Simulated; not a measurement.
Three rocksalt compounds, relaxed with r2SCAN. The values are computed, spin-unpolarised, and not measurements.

| compound | a (Å) |
| --- | --- |
| LaP | 6.075 |
| LaSb | 6.563 |
| BaS | 6.424 |

**What is the misfit strain of a coherent LaP film on BaS?** ε∥ = (a_sub − a_film)/a_film = (6.424 − 6.075)/6.075 = +5.74 %: the film is in tension in the plane. At this size it stays coherent for a few layers at most.

**By Vegard's law, which share x of LaSb in (LaP)₁₋ₓ(LaSb)ₓ matches the substrate?** (1 − x) × 6.075 + x × 6.563 = 6.424 gives x = (6.424 − 6.075)/(6.563 − 6.075) = 0.715.

Time and hardware: 13 timed runs behind this took 0.78 to 7.8 s of wall time each (median 2.1 s), on 2 to 4 threads of Arm Neoverse V1 or Arm Neoverse V2 (where recorded). Some shared hosts; development build.
